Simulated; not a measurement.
Level of theory: DFT PBE, scalar-relativistic, plane waves, PAW. All cells share a 420 eV cutoff and Γ-centred k meshes spaced at most about 0.3 Å⁻¹ (about 0.25 or finer for metals, 2π included). No spin polarisation in the final relaxations.

These are static total energies at zero pressure. All come from trial cells, and lower structures may exist.

**Question.** Which of these relaxed structures of Ga₂SeS₂ is the lowest in energy?
A.

```
Ga Se S
1.0
    -1.85662    1.85662    7.68418
     1.85662   -1.85662    7.68418
     1.85662    1.85662   -7.68418
Ga Se S
2 1 2
Direct
  0.15662 0.15662 0.00000
  0.84338 0.84338 0.00000
  0.50000 0.50000 0.00000
  0.66335 0.66335 0.00000
  0.33665 0.33665 0.00000
```

B.

```
Ga Se S
1.0
    -2.44228    2.44228    4.03706
     2.44228   -2.44228    4.03706
     2.44228    2.44228   -4.03706
Ga Se S
2 1 2
Direct
  0.66176 0.66176 0.00000
  0.33824 0.33824 0.00000
  0.00000 0.00000 0.00000
  0.25000 0.75000 0.50000
  0.75000 0.25000 0.50000
```

C.

```
Ga Se S
1.0
     3.64183    0.00000    0.00000
     0.00000    3.64183    0.00000
     0.00000    0.00000    7.47958
Ga Se S
2 1 2
Direct
  0.50000 0.50000 0.80321
  0.50000 0.50000 0.19679
  0.00000 0.00000 0.00000
  0.50000 0.00000 0.50000
  0.00000 0.50000 0.50000
```

D.

```
Ga Se S
1.0
     3.62146    0.00000    0.00000
    -1.81073    3.13628    0.00000
     0.00000    0.00000   10.19380
Ga Se S
2 1 2
Direct
  0.33333 0.66667 0.18046
  0.66667 0.33333 0.81954
  0.00000 0.00000 0.00000
  0.33333 0.66667 0.70884
  0.66667 0.33333 0.29116
```

**Answer.** D. It has space group P-3m1 (No. 164); the next, A, with space group I4/mmm (No. 139), lies 0.46 eV/atom higher. Counting S or Se atoms around Ga (for each partner element, those within 1.25 times its shortest distance or 1.15 times the sum of covalent radii, where it is the nearest in units of that sum or under 1.3), the lowest has Ga 6 and the next has Ga 5.

Weakly bound directions are ill-defined at this level, which has no dispersion term (P-3m1), and this can change margins and order among such cells. A magnetic state wasn't ruled out in cells without spin, among them I4/mmm at 21.2 Å³/atom, I4/mmm at 19.3 Å³/atom. Cells relaxed within their symmetry can be saddle points. Some candidate types were left out of the draw beforehand, so a known form may be missing.

Run times: 4 of the runs behind this (PBE cell relaxation; inputs of 5 atoms) needed 3.1 to 13 min of wall time each, on one thread of Intel Xeon at 2.5 GHz (Skylake/Cascade Lake). Launch command: `dft run input.yaml --threads 1 --pin off --max-ram 2560MiB --backend cpu --events-out ev --progress --plain --runs-dir out`. The hosts were shared with other jobs. The program was a development build.
